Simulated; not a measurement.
**LaPd3 (AuCu3 type): other levels of theory at one geometry**

One table from this session's results is given with a row withheld; the runs are named, their logs left out.

Method: DFT at several levels, plane waves, PAW.

2 further runs of the same task are left out: 2 that didn't finish.

### Starting point

It takes space group Pm-3m (No. 221, cubic). The conventional cell has a = 4.230 Å, b = 4.230 Å, c = 4.230 Å, α = 90.00°, β = 90.00°, γ = 90.00°. Around La (site symmetry m-3m) lie 12 Pd at 2.99 Å. Pd (site symmetry 4/mmm) is surrounded by 4 La at 2.99 Å and 8 Pd at 2.99 Å.

Structure file:

```cif
data_structure
_symmetry_space_group_name_H-M 'P 1'
_symmetry_Int_Tables_number 1
_cell_length_a 4.2298
_cell_length_b 4.2298
_cell_length_c 4.2298
_cell_angle_alpha 90.000
_cell_angle_beta 90.000
_cell_angle_gamma 90.000
_cell_volume 75.67
loop_
_atom_site_label
_atom_site_type_symbol
_atom_site_fract_x
_atom_site_fract_y
_atom_site_fract_z
_atom_site_occupancy
La1 La 0.00000 0.00000 0.00000 1
Pd1 Pd 0.00000 0.50000 0.50000 1
Pd2 Pd 0.50000 0.50000 0.00000 1
Pd3 Pd 0.50000 0.00000 0.50000 1
```

An earlier run at PBE left this cell at 18.919 Å³/atom and 0.00 GPa (8×8×8 mesh), no gap.

Levels to run: PBE+SOC; r²SCAN; PBEsol; LDA; HSE06. Hardware: 2 threads of Arm Neoverse N1, shared host.

The first run:

File input.yaml:

```yaml
crystal:
  lattice:
    - [4.2297667824, 0.0, 0.0]
    - [0.0, 4.2297667824, 0.0]
    - [0.0, 0.0, 4.2297667824]
  atoms:
    - { symbol: La, position: [0.0, 0.0, 0.0] }
    - { symbol: Pd, position: [0.0, 0.5, 0.5] }
    - { symbol: Pd, position: [0.5, 0.5, 0.0] }
    - { symbol: Pd, position: [0.5, 0.0, 0.5] }
basis:
  ecutwfc: 420
  ecutrho_ratio: 4
kpoints:
  mp_grid: { grid: [8, 8, 8] }
hamiltonian:
  xc: pbe
scf:
  occupations: { method: gaussian, width: 0.05 }
output:
  forces: true
  stress: true
  eigenvalues: true
  populations: true
  hubbard: { sites: [{ species: La, l: f }] }
  dos: { projected: true, de: 0.02 }
  write_density: true
  write_potential: true
  elf: true
  volumetric_format: npy
magnetization:
  noncollinear: true
  spin_orbit: true
```

The run is started by

```bash
$ dft run input.yaml --threads 2 --pin off --max-ram 2662MiB --backend cpu --events-out ev --progress --plain --runs-dir out
```

Among the steps run: PBE+SOC; r²SCAN; PBEsol; LDA; HSE06.

One of the session's tables, all rows but one given; the rest of the session is left out.

| level | pressure (GPa) |
| --- | --- |
| PBE | 0.0 |
| LDA | -10.1 |
| PBEsol | -6.4 |
| PBE+SOC | 0.0 |
| r²SCAN | ? |
| HSE06 | -1.9 |

Q: Estimate the row for r²SCAN from the others.

**Answer.** pressure (GPa): -2.4. In the column «pressure (GPa)» it lies between PBEsol (-6.4) and HSE06 (-1.9).

The pressure runs from -10.1 GPa (LDA) to 0.0 GPa (PBE); a negative pressure means that level wants a smaller cell, a positive one a larger cell. Total energies of different levels have different zeros and can't be compared.

To keep in mind: Warnings in the runs' records: filled band counts differ across k points, stress scf threshold loose, stress exchange threshold loose.

Wall time of the runs with 4 atoms in the input: LDA single point, 6.6 s; PBEsol single point, 6.7 s; r2SCAN single point, 17 s; PBE single point, 35 s; PBE single point with spin-orbit coupling, 77 s; HSE06 single point, 3.1 min. They ran on 2 threads of Arm Neoverse N1. This isn't a like-for-like benchmark. The machines were shared with other jobs. The program was a development build.
